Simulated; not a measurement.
All numbers below come from DFT PBE, scalar-relativistic, plane waves, PAW. Settings: cutoff 420 eV, Γ-centred meshes spaced at most about 0.3 Å⁻¹, and about 0.25 Å⁻¹ or finer for metals (2π included), Gaussian smearing. No spin polarisation.

These are static total energies at zero pressure.

Two relaxed structures of RbPd₄N₃:

A. Space group Cmmm (No. 65), orthorhombic, a = 5.521 Å, b = 6.409 Å, c = 9.713 Å. Rb is surrounded by 2 N at 2.64 Å, 4 N at 2.82 Å, 2 N at 3.77 Å and 4 Pd at 3.91 Å; around Pd lie 1 N at 1.96 Å, 4 Pd at 2.77–2.80 Å, 3 N at 3.56–3.59 Å, 1 Pd at 3.64 Å, 1 Rb at 3.91 Å and 3 Pd at 3.92–3.94 Å; N on a site of symmetry m2m has 1 N at 1.12 Å, 1 Rb at 2.64 Å and 2 Rb at 2.82 Å; N on a site of symmetry mmm has 4 Pd at 1.96 Å.

B. Space group P4mm (No. 99), tetragonal, a = 5.506 Å, c = 6.186 Å. Rb is surrounded by 4 N at 3.71 Å and 8 Pd at 3.71–3.73 Å; around Pd lie 3 N at 2.05–2.09 Å, 2 Pd at 2.59 Å, 2 Pd at 2.92 Å, 1 Pd at 3.66 Å and 2 Rb at 3.71–3.73 Å; N on a site of symmetry 4mm is surrounded by 4 Pd at 2.09 Å; around N on a site of symmetry 2mm lie 4 Pd at 2.05 Å, 2 N at 3.20 Å and 2 Rb at 3.71 Å.

**Question.** Which is lower in energy, and by how much?

**Answer.** B is lower, by 7 meV/atom. A has space group Cmmm (No. 65), 21.5 Å³/atom and no gap on its mesh; B has space group P4mm (No. 99), 23.4 Å³/atom and no gap. Counting N atoms around Pd and Rb (those within 1.25 times the shortest such distance or 1.15 times the sum of covalent radii; a plus sign parts nearer from farther groups; the shortest distance is added where it is long for a bond), A has Rb 6, Pd 1 and B has Rb 4+8 from 3.7 Å, Pd 3. A holds N–N pairs as short as in free N₂ molecules (shortest 1.12 Å); in B the shortest N–N distance is 3.20 Å. The lower one is the more open, so pressure narrows the difference. Even the lower one lies +0.64 eV/atom against the reference forms of the elements (uncorrected), so neither is stable at this level. Both come from invented guesses. The lowest form computed isn't among them: it has space group Amm2 (No. 38), 18.4 Å³/atom and lies 8 meV/atom below the best shown.

For metals, differences of a few meV/atom aren't resolved. Cells relaxed within their symmetry can be saddle points. Some structure types and database cells were kept out of the candidates from the start, so a known form may be missing.
